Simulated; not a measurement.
A crystal relaxed with r2SCAN in a plane-wave code has space group Cmmm (No. 65) and a = 8.090 Å, b = 11.793 Å, c = 4.352 Å.

```json
{"atom": "Xx", "site": "4e", "x": "0.2500", "y": "0.2500", "z": "0.0000"}
{"atom": "F", "site": "8q", "x": "0.2076", "y": "0.8864", "z": "0.5000"}
{"atom": "Xx", "site": "2c", "x": "0.5000", "y": "0.0000", "z": "0.5000"}
{"atom": "F", "site": "4i", "x": "0.5000", "y": "0.6108", "z": "0.0000"}
{"atom": "F", "site": "4i", "x": "0.5000", "y": "0.8813", "z": "0.0000"}
{"atom": "Mg", "site": "2d", "x": "0.0000", "y": "0.0000", "z": "0.5000"}
```

r2SCAN gives an indirect gap of 5.73 eV, from Z to Γ; the least direct gap is 5.76 eV at Γ. HSE06 gives an indirect gap of 7.06 eV, from Z to Γ; the least direct gap is 7.09 eV at Γ. Meshes: r2SCAN 4×4×6, HSE06 2×2×4. r2SCAN's ε∞ is 2.3 along all three axes, to this precision.

Problem. Which element is Xx?
A. Ba
B. Be
C. Sr
D. Ca

Solution. A. Xx is Ba: Ba3MgF8 on the sites of the fluorite structure (relaxed group Cmmm). Ba has 8 F at 2.55–2.73 Å; F has 1 Mg at 2.15 Å and 1 F at 2.68 Å and 3 Ba at 2.72–2.73 Å; Ba has 8 F at 2.59–2.72 Å; F has 2 Mg at 2.54 Å and 2 Ba at 2.60 Å and 1 F at 2.61 Å; F has 4 Ba at 2.55–2.59 Å; Mg has 8 F at 2.15–2.54 Å.

Simulation only: spin-unpolarised, and no claim that this is the phase found in nature.

Spin-orbit coupling is left out.

The meshes of the hybrids are coarse, so their gaps aren't converged to the digits shown.

For a response run the program warns that the ground state's bands aren't all converged, so ε∞ carries an extra error.

Time and hardware: 7 timed runs behind this (inputs of 12 atoms) took 22 to 84 s of wall time each (median 35 s), on one NVIDIA H100 GPU, with 2 threads of AMD EPYC 7R13 (Zen 3). Of these: r2SCAN single point, 22 s; r2SCAN relaxation, 24 s; HSE06 single point, 62 s. The times give a sense of scale, and aren't a controlled comparison. The hosts were shared with other jobs. The program was a development build.
